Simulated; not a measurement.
# BiSb: pressure and energy less free atoms against volume per atom

Periodic Kohn-Sham DFT of a crystal at fixed atoms; pressure and stress are positive in compression; the energy is the free energy less that of spherical unpolarised free atoms; site moments are those in the method's own spheres, positive along +z. The results are calculated, by an electronic-structure code.

Cell of the first row (space group F-43m, No. 216):
```
BiSb
1.0
      0.0000     3.5086     3.5086
      3.5086     0.0000     3.5086
      3.5086     3.5086     0.0000
Sb Bi
1 1
Direct
  0.00000 0.00000 0.00000
  0.25000 0.25000 0.25000
```

Settings of every row: method all-electron LAPW; functional PBE; relativity scalar; k mesh 10x10x10; filling fermi-dirac; smearing width 0.08 eV; basis error target 1 meV/atom; nucleus gaussian.

Atom start moment: 0 on all atoms.

Limits: no spin-orbit coupling on heavy atoms; the cell comes from a prototype or a list of computed structures and needn't be the stable phase.

| row | volume per atom (Å³) | pressure (GPa) | energy less free atoms (eV/atom) |
| --- | --- | --- | --- |
| 1 | 43.193 | 1.812 | -3.7653 |
| 2 | 44.33 | 0.878 | -3.7748 |
| 3 | 45.467 | ? | ? |
| 4 | 46.603 | -0.66 | -3.7758 |
| 5 | 47.74 | -1.291 | -3.7688 |

Question: what pressure and energy less free atoms should row 3 give?

Worked fit of pressure. Take u = (V_r/V)^(2/3) − 1 with V_r = 45.466 Å³ an atom, which is twice the finite (Eulerian) strain; such expansions in the strain, on which the Birch-Murnaghan equation of state is built, carry the rest volume and the bulk modulus. The shown rows have u = 0.03478, 0.01701, -0.01633, -0.03201. Least squares give pressure = 0.059 + 46.104 × u + 123.22 × u² GPa; a straight line predicts inner rows, each left out in turn, worse (root mean square 0.079 against 0.0024 GPa). The rows lie off it by 0.000, -0.001, 0.001, 0.000. The pressure vanishes at u = -0.0013, or V = 45.55 Å³ an atom, and there the bulk modulus at fixed shape and fractions is B = −V dP/dV = (2/3)(1 + u) dP/du = 30.5 GPa. The withheld row has u = -1e-05, so the fit gives 0.059 + 46.104 × (-1e-05) + 123.22 × (-1e-05)² = 0.059 GPa.

The calculation gave 0.059 GPa. The fit meets it to the printed digit.

Worked fit of energy less free atoms. Take u = (V_r/V)^(2/3) − 1 with V_r = 45.466 Å³ an atom, which is twice the finite (Eulerian) strain; such expansions in the strain, on which the Birch-Murnaghan equation of state is built, carry the rest volume and the bulk modulus. The shown rows have u = 0.03478, 0.01701, -0.01633, -0.03201. Least squares give energy less free atoms = −3.77803 + 0.0249 × u + 9.803 × u² eV/atom; a straight line predicts inner rows, each left out in turn, worse (root mean square 0.0063 against 6.4e-05 eV/atom). All shown rows lie on it to the printed digit. Its lowest point lies at u = -0.0013, or V = 45.55 Å³ an atom, and the curvature there gives the bulk modulus at fixed shape and fractions, B = (4/9)(1 + u)² E″(u)/V = 30.6 GPa. The withheld row has u = -1e-05, so the fit gives −3.77803 + 0.0249 × (-1e-05) + 9.803 × (-1e-05)² = -3.7780 eV/atom.

The calculation gave -3.778 eV/atom. The fit meets it to the printed digit.

Run times: 5 timed runs behind this (inputs of 2 atoms) took 37 to 50 s of wall time each (median 40 s), on one thread (processor not recorded). The program was a development build.
